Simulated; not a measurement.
The calculation used DFT PBE, scalar-relativistic, plane waves, PAW. Settings: cutoff 420 eV, Γ-centred meshes spaced at most about 0.3 Å⁻¹, and about 0.25 Å⁻¹ or finer for metals (2π included), Gaussian smearing. No spin polarisation.

All energies are static (0 K, no zero-point motion).

Question: Order these relaxed structures of Al₃B₂N by energy, lowest first, with the energy over the lowest of them.
1.

Space group P4/mmm (No. 123). a = 2.895 Å, b = 2.895 Å, c = 11.149 Å, α = 90.00°, β = 90.00°, γ = 90.00°
```json
{"atom": "Al", "site": "2g", "symmetry": "4mm", "x": "0.0000", "y": "0.0000", "z": "0.7600"}
{"atom": "Al", "site": "1a", "symmetry": "4/mmm", "x": "0.0000", "y": "0.0000", "z": "0.0000"}
{"atom": "B", "site": "2e", "symmetry": "mmm.", "x": "0.0000", "y": "0.5000", "z": "0.5000"}
{"atom": "N", "site": "1b", "symmetry": "4/mmm", "x": "0.0000", "y": "0.0000", "z": "0.5000"}
```

2.

Space group Cmmm (No. 65). a = 6.955 Å, b = 7.218 Å, c = 2.995 Å, α = 90.00°, β = 90.00°, γ = 90.00°
```
atom  site  symmetry       x       y       z
  Al    2a       mmm  0.0000  0.0000  0.0000
  Al    4f     ..2/m  0.2500  0.7500  0.5000
   B    4i       m2m  0.5000  0.1880  0.0000
   N    2b       mmm  0.5000  0.0000  0.0000
```

3.

Space group P6/mmm (No. 191). a = 4.735 Å, b = 4.735 Å, c = 6.716 Å, α = 90.00°, β = 90.00°, γ = 120.00°
```csv
atom,site,symmetry,x,y,z
Al,2c,-6m2,0.3333,0.6667,0.0000
Al,1a,6/mmm,0.0000,0.0000,0.0000
B,2e,6mm,0.0000,0.0000,0.3039
N,1b,6/mmm,0.0000,0.0000,0.5000
```

4.

Space group P4/mmm (No. 123). a = 4.316 Å, b = 4.316 Å, c = 4.123 Å, α = 90.00°, β = 90.00°, γ = 90.00°
```csv
atom,site,symmetry,x,y,z
Al,1a,4/mmm,0.0000,0.0000,0.0000
Al,2e,mmm.,0.0000,0.5000,0.5000
B,2f,mmm.,0.0000,0.5000,0.0000
N,1c,4/mmm,0.5000,0.5000,0.0000
```

Answer: 2 (0 meV/atom), 3 (275 meV/atom), 4 (798 meV/atom), 1 (885 meV/atom). Counting B or N atoms around Al (for each partner element, those within 1.25 times its shortest distance or 1.15 times the sum of covalent radii, where it is the nearest in units of that sum or under 1.3; the shortest distance is added where it is long for a bond; a slash parts the counts of unlike sites): cell 2 has Al 2/4; cell 3 has Al 2/6 from 3.4 Å; cell 4 has Al 2/4; cell 1 has Al 1 from 2.9 Å/32 from 5.8 Å. All come from invented guesses. The lowest form computed isn't among them: it has space group R-3m (No. 166), 10.7 Å³/atom and lies 64 meV/atom below the best shown. Even the lowest of the cells shown lies +0.25 eV/atom against the elements.

Weakly bound directions are ill-defined at this level, which has no dispersion term (P4/mmm at 15.6 Å³/atom), and this can change margins and order among such cells. Cells relaxed within their symmetry can be saddle points. Some types were kept out of the candidates beforehand, so the set may lack a known form.
